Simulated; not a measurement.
**Photoemission of Si(111) with F on 25 % of the top atoms and H on the rest**

Aim: core-level components, unfolded bands and work function of Si(111) with F on 25 % of the top atoms and H on the rest.

Main program and level: unnamed code; DFT, PBE, plane-wave PAW, scalar-relativistic; PAW set soft_1.

**1. Starting point**

The cell holds 32 atoms: 1 F, 7 H and 24 Si. Its edges and angles: a = 7.679 Å, b = 7.679 Å, c = 24.144 Å, α = 90.0°, β = 90.0°, γ = 60.0°. It derives from Si. How the cell was made: terminated face; group: F; share of top atoms: 0.25; rest: H; oxygen in back bonds: 0; lower face: H. Regions: ad, 4 atoms (1 F and 3 H); L1, 4 atoms (4 Si); L2, 4 atoms (4 Si); L3, 4 atoms (4 Si); mid, 4 atoms (4 Si); rest, 12 atoms (8 Si and 4 H). Vacuum lies along c.

**2. Relaxation**

The cut or typed positions aren't at rest, and spectra shift with geometry, so the relaxation comes first. 12 atoms are held to stand for the bulk. A dipole correction cancels the field between unlike faces.

Contents of input.yaml:

```yaml
crystal:
  lattice:
    - [7.6791796437, 0.0, 0.0]
    - [3.8395898218, 6.6503646517, 0.0]
    - [0.0, 0.0, 24.1437769138]
  atoms:
    - { symbol: F, position: [0.0, 0.0, 0.710070217] }
    - { symbol: H, position: [0.5, 0.0, 0.699301397] }
    - { symbol: H, position: [0.0, 0.5, 0.699301397] }
    - { symbol: H, position: [0.5, 0.5, 0.699301397] }
    - { symbol: Si, position: [0.0, 0.0, 0.642557996] }
    - { symbol: Si, position: [0.5, 0.0, 0.642557996] }
    - { symbol: Si, position: [0.0, 0.5, 0.642557996] }
    - { symbol: Si, position: [0.5, 0.5, 0.642557996] }
    - { symbol: Si, position: [0.833333333, 0.333333333, 0.610096091] }
    - { symbol: Si, position: [0.333333333, 0.333333333, 0.610096091] }
    - { symbol: Si, position: [0.833333333, 0.833333333, 0.610096091] }
    - { symbol: Si, position: [0.333333333, 0.833333333, 0.610096091] }
    - { symbol: Si, position: [0.833333333, 0.333333333, 0.512710377] }
    - { symbol: Si, position: [0.333333333, 0.333333333, 0.512710377] }
    - { symbol: Si, position: [0.833333333, 0.833333333, 0.512710377] }
    - { symbol: Si, position: [0.333333333, 0.833333333, 0.512710377] }
    - { symbol: Si, position: [0.166666667, 0.166666667, 0.480248472] }
    - { symbol: Si, position: [0.666666667, 0.166666667, 0.480248472] }
    - { symbol: Si, position: [0.166666667, 0.666666667, 0.480248472] }
    - { symbol: Si, position: [0.666666667, 0.666666667, 0.480248472] }
    - { symbol: Si, position: [0.166666667, 0.166666667, 0.382862757] }
    - { symbol: Si, position: [0.666666667, 0.166666667, 0.382862757] }
    - { symbol: Si, position: [0.166666667, 0.666666667, 0.382862757] }
    - { symbol: Si, position: [0.666666667, 0.666666667, 0.382862757] }
    - { symbol: Si, position: [0.0, 0.0, 0.350400852] }
    - { symbol: Si, position: [0.5, 0.0, 0.350400852] }
    - { symbol: Si, position: [0.0, 0.5, 0.350400852] }
    - { symbol: Si, position: [0.5, 0.5, 0.350400852] }
    - { symbol: H, position: [0.0, 0.0, 0.289929783] }
    - { symbol: H, position: [0.5, 0.0, 0.289929783] }
    - { symbol: H, position: [0.0, 0.5, 0.289929783] }
    - { symbol: H, position: [0.5, 0.5, 0.289929783] }
kpoints:
  mp_grid: { grid: [3, 3, 1] }
scf:
  occupations: { method: fermi_dirac, width: 0.02 }
  n_extra_bands: 23
hamiltonian:
  xc: pbe
  pseudopotentials: { kind: paw, paw: { folder: soft_1 } }
output:
  forces: true
  write_potential: true
  volumetric_format: []
efield:
  axis: 3
  dipole_correction: true
relax:
  f_tol: 0.03
  max_steps: 70
  constraints: [{ sites: [20, 21, 22, 23, 24, 25, 26, 27, 28, 29, 30, 31] }]
```

The run is started by

```console
$ dft run input.yaml --threads 4 --pin off --max-ram 11264MiB --backend cpu --events-out ev --progress --plain --runs-dir out
```

Numbers of over 12 decimals in the logs are rounded to 6 here.

What it wrote:

```text
scf.n_extra_bands = 23 over 55 filled bands (N_el = 110.0): the run solves 78 bands
Engine: dft, aarch64-unknown-linux-gnu
Pseudopotentials: kind: paw
Pseudopotential: F, paw, valence charge 7, recommended cutoff 420 eV (normal), soft_1/F.paw
Pseudopotential: H, paw, valence charge 1, recommended cutoff 420 eV (normal), soft_1/H.paw
Pseudopotential: Si, paw, valence charge 4, recommended cutoff 420 eV (normal), soft_1/Si.paw
Functional definition: PBE
  parameter kappa = 0.804
  parameter beta = 0.066725
  exchange = pbe_x(kappa = kappa, mu = beta*pi^2/3)
  correlation = pbe_c(beta = beta)
Crystal: 32 atoms, lattice volume = 1233.007 Å³
Basis set: ecut = 420 eV, 24051 PW (Γ), exchange–correlation on 108×108×324 points (8 copies of the dense FFT grid, shifted against one another)
Bands: 78, of which v1, the nominal top of the filled ones, is band 55 counted from 1 (54 counted from 0)
Symmetry: 6 space group operations
Space group: P3m1 (ITA 156), of the structure as read, at distance tolerance 1.1e-4 Å
k-points: 3 of 9 (time reversal used)
Non-local potential: F, projectors of the file, l = 0: 2, l = 1: 2, l = 2: 1
Non-local potential: H, projectors of the file, l = 0: 2, l = 1: 1
Non-local potential: Si, projectors of the file, l = 0: 2, l = 1: 2, l = 2: 1
PAW form: soft (Blöchl's): semilocal exchange-correlation on the pseudo side does not see the compensation charge
PAW one-centre angular grid: F, 110 points (default); XC on 64 Gauss nodes
PAW one-centre angular grid: H, 110 points (default); XC on 64 Gauss nodes
PAW one-centre angular grid: Si, 110 points (default); XC on 64 Gauss nodes
Initial density: superposition of atomic densities (neutral atoms: chi_scale 0, normalization atom)
Initial wavefunctions: pseudopotential atomic-orbital guess
Functional: x = pbe(κ = 0.804, μ = 0.219515), c = pbe(β = 0.066725)
SCF iter   1: F=—  HF=-16183.713598 eV  |F-HF|=—  |Δ(HF+E_count)|=         —  Δρ=4.15e-2  dr2=1.85e1  ethr=3.10e-3  p=-0.000 e·Å  D=-6.42e-8 V/Å  ΔV_dip=0.00 eV  dr2_dipole=1.57e-2  V_vac-E_F(+/−)=6.31/6.31 eV  ⟨swp⟩=9.7  Hψ=1570  notcnv=0  defer=10
efield: sawtooth ramp at fractional position 0.9500 (placed from the atoms, in the widest stretch of the axis that holds none; the zero of the levels goes with the place), width 0.1000; the density the first Hamiltonian is built on has a dipole p = -0.000 e·Å; the dipole correction subtracts the counter field D = -6.42e-8 V/Å, which shifts the + side's vacuum level by +0.00 eV against the − side's; the planar-averaged density in the ramp window peaks in size at 2.4e-6 e/Å³
preconditioner: auto → Resta (q_TF=auto, 1.824 Å⁻¹)  ε∞=2.7  [insulator: Δε(μ)=1.401 eV  Ē_g=8.320 eV  σ=0.020 eV  W_gap=1.00  n_scr=122 (ndim 8)  ℏωp=11.0 eV  f_vac=0.484  D(μ)=0.00/eV (n_scr^D=0)  ε∞_Penn≈2.7  vacuum switching on, ρ_ref=5.0e-3 e/Å³]
SCF iter   2: F=—  HF=-16179.550223 eV  |F-HF|=—  |Δ(HF+E_count)|=    4.16e0  Δρ=2.03e-2  dr2=4.69e0  ethr=3.10e-3  p=-0.105 e·Å  D=-1.55e-2 V/Å  ΔV_dip=0.37 eV  dr2_dipole=2.73e-3  V_vac-E_F(+/−)=5.95/5.58 eV  ⟨swp⟩=3.0  Hψ=468  notcnv=0  defer=51
SCF iter   3: F=—  HF=-16178.672813 eV  |F-HF|=—  |Δ(HF+E_count)|=   8.77e-1  Δρ=1.27e-2  dr2=1.56e0  ethr=3.10e-3  p=-0.016 e·Å  D=-2.36e-3 V/Å  ΔV_dip=0.06 eV  dr2_dipole=7.74e-2  V_vac-E_F(+/−)=4.54/4.48 eV  ⟨swp⟩=3.3  Hψ=469  notcnv=0  defer=51
SCF iter   4: F=—  HF=-16178.311103 eV  |F-HF|=—  |Δ(HF+E_count)|=   3.62e-1  Δρ=1.60e-3  dr2=5.58e-2  ethr=1.42e-3  p=-0.171 e·Å  D=-2.52e-2 V/Å  ΔV_dip=0.61 eV  dr2_dipole=1.37e-2  V_vac-E_F(+/−)=4.83/4.22 eV  ⟨swp⟩=3.3  Hψ=490  notcnv=0  defer=40
SCF iter   5: F=—  HF=-16178.324119 eV  |F-HF|=—  |Δ(HF+E_count)|=   1.30e-2  Δρ=8.68e-4  dr2=3.89e-2  ethr=5.07e-5  p=-0.076 e·Å  D=-1.12e-2 V/Å  ΔV_dip=0.27 eV  dr2_dipole=1.46e-2  V_vac-E_F(+/−)=4.58/4.31 eV  ⟨swp⟩=4.3  Hψ=401  notcnv=0  defer=45
SCF iter   6: F=—  HF=-16178.322523 eV  |F-HF|=—  |Δ(HF+E_count)|=   1.60e-3  Δρ=2.65e-4  dr2=2.86e-3  ethr=3.54e-5  p=-0.110 e·Å  D=-1.61e-2 V/Å  ΔV_dip=0.39 eV  dr2_dipole=8.64e-4  V_vac-E_F(+/−)=4.58/4.19 eV  ⟨swp⟩=3.3  Hψ=327  notcnv=0  defer=45
SCF iter   7: F=—  HF=-16178.322960 eV  |F-HF|=—  |Δ(HF+E_count)|=   4.37e-4  Δρ=7.34e-5  dr2=1.91e-4  ethr=2.60e-6  p=-0.119 e·Å  D=-1.75e-2 V/Å  ΔV_dip=0.42 eV  dr2_dipole=1.45e-5  V_vac-E_F(+/−)=4.57/4.15 eV  ⟨swp⟩=2.0  Hψ=339  notcnv=0  defer=45
SCF iter   8: F=-16178.322998 eV  HF=-16178.323001 eV  |F-HF|=3.08e-6  |Δ(HF+E_count)|=   4.03e-5  Δρ=2.52e-5  dr2=1.09e-5  ethr=2.05e-8  p=-0.120 e·Å  D=-1.76e-2 V/Å  ΔV_dip=0.43 eV  dr2_dipole=2.70e-8  V_vac-E_F(+/−)=4.56/4.14 eV  ⟨swp⟩=12.7  Hψ=2254  notcnv=0
SCF 1 converged in 8 iterations: F = -16178.322998 eV  dr2 = 1.09e-5
  greatest PAW one-centre occupation: 0.932 electrons in one spin orbital (limit 2), on the F atom at site 0 (counted from 0), in its partial waves of l = 0
relax step   1: F+E_penalty+E_count = -16178.32299765 eV  Δ(F+E_penalty+E_count) = +0.000e0 eV  max|allowed force component| = 2.871e0 eV/Å  Δτ_max = 0.0000 Å  (8 SCF iters, dr2 threshold 2.25e-5 eV, accepted)
Initial density: handed on by an earlier stage of this run
Initial wavefunctions: those handed on with the density
iter 1 solved again at ethr=1.26e-4 eV; its pass at ethr=3.10e-3 eV (dr2=1.39e-1 eV) is discarded
SCF iter   1: F=—  HF=-16178.790803 eV  |F-HF|=—  |Δ(HF+E_count)|=         —  Δρ=4.17e-3  dr2=1.41e-1  ethr=1.26e-4  p=-0.120 e·Å  D=-1.76e-2 V/Å  ΔV_dip=0.43 eV  dr2_dipole=7.25e-4  V_vac-E_F(+/−)=4.54/4.11 eV  ⟨swp⟩=1.7  Hψ=837  notcnv=0  defer=41
efield: sawtooth ramp at fractional position 0.9500 (handed on by an earlier solve), width 0.1000; the density the first Hamiltonian is built on has a dipole p = -0.120 e·Å; the dipole correction subtracts the counter field D = -1.76e-2 V/Å, which shifts the + side's vacuum level by +0.43 eV against the − side's; the planar-averaged density in the ramp window peaks in size at 1.9e-6 e/Å³
preconditioner: auto → Resta (q_TF=auto, 1.824 Å⁻¹)  ε∞=2.9  [insulator: Δε(μ)=1.061 eV  Ē_g=7.990 eV  σ=0.020 eV  W_gap=1.00  n_scr=122 (ndim 8)  ℏωp=11.0 eV  f_vac=0.509  D(μ)=0.00/eV (n_scr^D=0)  ε∞_Penn≈2.9  vacuum switching on, ρ_ref=4.6e-3 e/Å³]
SCF iter   2: F=—  HF=-16178.764978 eV  |F-HF|=—  |Δ(HF+E_count)|=   2.58e-2  Δρ=2.02e-3  dr2=2.95e-2  ethr=1.26e-4  p=-0.139 e·Å  D=-2.04e-2 V/Å  ΔV_dip=0.49 eV  dr2_dipole=1.80e-9  V_vac-E_F(+/−)=4.60/4.11 eV  ⟨swp⟩=2.3  Hψ=316  notcnv=0  defer=41
[...]
SCF iter   4: F=—  HF=-16178.850480 eV  |F-HF|=—  |Δ(HF+E_count)|=   1.38e-4  Δρ=1.35e-5  dr2=4.20e-6  ethr=8.40e-8  p=-0.158 e·Å  D=-2.32e-2 V/Å  ΔV_dip=0.56 eV  dr2_dipole=1.03e-6  V_vac-E_F(+/−)=4.68/4.12 eV  ⟨swp⟩=2.0  Hψ=354  notcnv=0  defer=41
SCF iter   5: F=—  HF=-16178.850480 eV  |F-HF|=—  |Δ(HF+E_count)|=   3.56e-7  Δρ=1.00e-5  dr2=2.09e-6  ethr=3.82e-9  p=-0.159 e·Å  D=-2.33e-2 V/Å  ΔV_dip=0.56 eV  dr2_dipole=7.28e-7  V_vac-E_F(+/−)=4.68/4.12 eV  ⟨swp⟩=2.0  Hψ=319  notcnv=0  defer=41
SCF iter   6: F=—  HF=-16178.850480 eV  |F-HF|=—  |Δ(HF+E_count)|=   2.13e-7  Δρ=2.29e-6  dr2=1.02e-7  ethr=9.09e-11  p=-0.158 e·Å  D=-2.32e-2 V/Å  ΔV_dip=0.56 eV  dr2_dipole=3.18e-11  V_vac-E_F(+/−)=4.68/4.12 eV  ⟨swp⟩=9.0  Hψ=1837  notcnv=0
SCF iter   7: F=-16178.850480 eV  HF=-16178.850480 eV  |F-HF|=1.31e-9  |Δ(HF+E_count)|=   4.33e-8  Δρ=8.66e-7  dr2=1.98e-8  ethr=9.09e-11  p=-0.158 e·Å  D=-2.32e-2 V/Å  ΔV_dip=0.56 eV  dr2_dipole=1.09e-9  V_vac-E_F(+/−)=4.68/4.12 eV  ⟨swp⟩=10.0  Hψ=1567  notcnv=0
SCF 4 converged in 7 iterations: F = -16178.850480 eV  dr2 = 1.98e-8
relax step   4: F+E_penalty+E_count = -16178.85048025 eV  Δ(F+E_penalty+E_count) = -1.663e-3 eV  max|allowed force component| = 9.475e-3 eV/Å  Δτ_max = 0.0105 Å  (7 SCF iters, accepted)
NSCF: frozen V_eff on 3 k-points
the band table was solved once a step of the walk had ended and its energy, with any forces and stress, was formed, with the checks that follow a solve (1732 applications of the Hamiltonian). They found nothing against the state; the energy, forces and stress were not computed again (output.eigenvalues in the input reference)
WARN: The output density's exchange-correlation potential varies sharply where the density is thin. Do not read a vacuum level from v_tot or v_xc, or from such a field of the output density. On a cell that repeats whose density bears no net charge and no dipole along the vacuum's axis use v_es (v_loc + v_h of the components); under efield.dipole_correction with no amplitude use v_es + v_field, which holds any externa [...]
SCF converged after 7 iterations
Free energy (F): -16178.850480 eV
Harris-Foulkes:  -16178.850480 eV  (|F-HF|=1.31e-9)
Internal energy: -16178.850480 eV  (E = F + TS)
E sigma→0 (E₀):  -16178.850480 eV
Fermi energy:    0.085300 eV
Dipole field:    D = -0.023212 V/Å  (p = -0.158164 e·Å, saw-weighted, corrected)
Work function:   Φ+ = 4.6774 eV   Φ− = 4.1169 eV
Levels:          The Fermi level and band energies are counted from a zero that moves with the ramp; work functions are not
--- Per-component energies (eV) ---
  E_band       = -637.820217
  E_kinetic    = 1266.426043
  E_local      = -28830.894985  (includes V_loc(G=0)·N_el)
  E_nonlocal   = 638.623430
  E_hartree    = 13862.468996
  E_xc         = -1490.688572
  E_vxc        = -1319.914266  (∫ρ·V_xc dr)
  E_paw        = -12488.083785  (= ΣΔE_a)
  E_vpaw       = -117.532741  (= ΣTr[D̂ρ^β])
  E_aug_tail   = -0.005328  (compensation charges beyond the density's cutoff)
  E_efield     = 0.001836  (sawtooth field / dipole correction)
  E_vefield    = 0.549675  (∫n·V_field dr)
  E_ewald      = 10863.301886
  E_smearing   = -0.000000  (= −TS)
  E_closure    = -0.000000  (closes the sum)
  Σ components = -16178.850480   (vs F -16178.850480, Δ=0.00e0)
--- Forces (eV/Å), atoms counted from 1 ---
  atom   1  F     -0.00000000    -0.00000000     0.00584825
  atom   2  H      0.00000000    -0.00205112    -0.00341102
  atom   3  H     -0.00177632     0.00102556    -0.00341102
  atom   4  H      0.00177632     0.00102556    -0.00341102
  atom   5  Si    -0.00000000    -0.00000000     0.00035623
  atom   6  Si    -0.00000000     0.00834836     0.00550822
  atom   7  Si     0.00722989    -0.00417418     0.00550822
  atom   8  Si    -0.00722989    -0.00417418     0.00550822
  atom   9  Si     0.00000000    -0.00324534     0.00219562
  atom  10  Si     0.00000000     0.00000000    -0.00947498
  atom  11  Si     0.00281055     0.00162267     0.00219562
  atom  12  Si    -0.00281055     0.00162267     0.00219562
  atom  13  Si    -0.00000000     0.00117411    -0.00147654
  atom  14  Si    -0.00000000    -0.00000000     0.00072738
  atom  15  Si    -0.00101681    -0.00058706    -0.00147654
  atom  16  Si     0.00101681    -0.00058706    -0.00147654
  atom  17  Si     0.00084426     0.00048743     0.00071477
  atom  18  Si    -0.00084426     0.00048743     0.00071477
  atom  19  Si     0.00000000    -0.00097487     0.00071477
  atom  20  Si     0.00000000     0.00000000    -0.00096144
  atom  21  Si     0.00124313     0.00071772    -0.07571150
  atom  22  Si    -0.00124313     0.00071772    -0.07571150
  atom  23  Si     0.00000000    -0.00143545    -0.07571150
  atom  24  Si    -0.00000000    -0.00000000    -0.07954671
  atom  25  Si     0.00000000     0.00000000     0.85213996
  atom  26  Si     0.00000000    -0.00217769     0.84670441
  atom  27  Si    -0.00188594     0.00108885     0.84670441
  atom  28  Si     0.00188594     0.00108885     0.84670441
  atom  29  H     -0.00000000     0.00000000    -0.77282033
  atom  30  H     -0.00000000     0.00002904    -0.77329729
  atom  31  H      0.00002515    -0.00001452    -0.77329729
  atom  32  H     -0.00002515    -0.00001452    -0.77329729
  max |Σ_I F_I| component: 5.16e-5 eV/Å
--- Band table (eV) ---
  k-point 0: bands = [... 51 lower, -0.8955, -0.8955, -0.4595, -0.4595, 0.6225, 0.6565, 0.6565, 1.0646, ... 19 higher]
  k-point 1: bands = [... 51 lower, -1.7373, -1.4962, -1.3850, -0.8563, 0.7800, 1.3586, 1.4729, 1.5962, ... 19 higher]
  k-point 2: bands = [... 51 lower, -2.2215, -1.7718, -1.6288, -1.6011, 1.6772, 2.0530, 2.1065, 2.1308, ... 19 higher]
--- Relaxed structure (4 steps of the walk, 4 accepted, 0 SCFs on fresh bases) ---
  F+E_penalty+E_count = -16178.85048025 eV   max|allowed force component| = 9.475e-3 eV/Å
  atoms:
    - { symbol: F, position: [0, 0, 0.710318] }
    - { symbol: H, position: [0.500298, -0.000595712, 0.706085] }
    - { symbol: H, position: [-0.000595712, 0.500298, 0.706085] }
    - { symbol: H, position: [0.500298, 0.500298, 0.706085] }
    - { symbol: Si, position: [0, 0, 0.642506] }
    - { symbol: Si, position: [0.499893, 0.000213187, 0.643869] }
    - { symbol: Si, position: [0.000213187, 0.499893, 0.643869] }
    - { symbol: Si, position: [0.499893, 0.499893, 0.643869] }
    - { symbol: Si, position: [0.832659, 0.334682, 0.611548] }
    - { symbol: Si, position: [0.333333, 0.333333, 0.611804] }
    - { symbol: Si, position: [0.832659, 0.832659, 0.611548] }
    - { symbol: Si, position: [0.334682, 0.832659, 0.611548] }
    - { symbol: Si, position: [0.833507, 0.332985, 0.513643] }
    - { symbol: Si, position: [0.333333, 0.333333, 0.513960] }
    - { symbol: Si, position: [0.833507, 0.833507, 0.513643] }
    - { symbol: Si, position: [0.332985, 0.833507, 0.513643] }
    - { symbol: Si, position: [0.166800, 0.166800, 0.480632] }
    - { symbol: Si, position: [0.666400, 0.166800, 0.480632] }
    - { symbol: Si, position: [0.166800, 0.666400, 0.480632] }
    - { symbol: Si, position: [0.666667, 0.666667, 0.480624] }
    - { symbol: Si, position: [0.166667, 0.166667, 0.382862757] }
    - { symbol: Si, position: [0.666667, 0.166667, 0.382862757] }
    - { symbol: Si, position: [0.166667, 0.666667, 0.382862757] }
    - { symbol: Si, position: [0.666667, 0.666667, 0.382862757] }
    - { symbol: Si, position: [0.0, 0.0, 0.350400852] }
    - { symbol: Si, position: [0.500000, 0.0, 0.350400852] }
    - { symbol: Si, position: [-2.7755575615628914e-17, 0.500000, 0.350400852] }
    - { symbol: Si, position: [0.500000, 0.500000, 0.350400852] }
    - { symbol: H, position: [0.0, 0.0, 0.289929783] }
    - { symbol: H, position: [0.500000, 0.0, 0.289929783] }
    - { symbol: H, position: [-2.7755575615628914e-17, 0.500000, 0.289929783] }
    - { symbol: H, position: [0.500000, 0.500000, 0.289929783] }
```

Wall time 27 s (4 threads of Arm Neoverse V2, shared host); peak memory 1.7 GiB.

Relaxation path:

```
step  energy less that of the first step (eV)  largest force component (eV/Å)
   1                                   0.0000                          2.8708
   2                                  -0.4366                          1.0967
   3                                  -0.5258                          0.0999
   4                                  -0.5275                          0.0095
```

The run keeps the 6 symmetry operations that it works with, so distortions that break them were not tested.

The atoms that moved most (Å):

```
atom      dx      dy     dz  length
  H2   0.000  -0.004  0.164   0.164
  H3  -0.003   0.002  0.164   0.164
  H4   0.003   0.002  0.164   0.164
Si10   0.000   0.000  0.041   0.041
 Si9   0.000   0.009  0.035   0.036
Si12   0.008  -0.004  0.035   0.036
Si11  -0.008  -0.004  0.035   0.036
 Si8  -0.001  -0.001  0.032   0.032
```

Numbers from this step:

| Item | Value |
| --- | --- |
| free energy | -16178.8505 eV |
| Fermi energy | 0.08530 eV |
| symmetry operations | 6 |
| gap on the k-mesh | 1.082 eV |
| ionisation potential, upper face | 5.222 eV |
| upper vacuum level less the lowest empty level (Kohn–Sham affinity) | 4.140 eV |
| ionisation potential, lower face | 4.662 eV |

The relaxation ends 16 meV an atom lower, with a largest force component of 0.0095 eV/Å on the free atoms.

(Part 1 of 4 ends here.)

[Logs are printed without paths, hosts, clocks, repeated set-up lines and the standing remarks that a program may print on its own settings, such as how far it seeks lower states.]

[Hosts, paths, dates, database ids (printed as entryN), source tags and the programs' standing remarks are cut or masked in the printed files.]

[Maps of the electrostatic potential energy from the program leave out the sawtooth potential of an applied field or a dipole correction, so their vacuum need not be flat; work functions include it.]
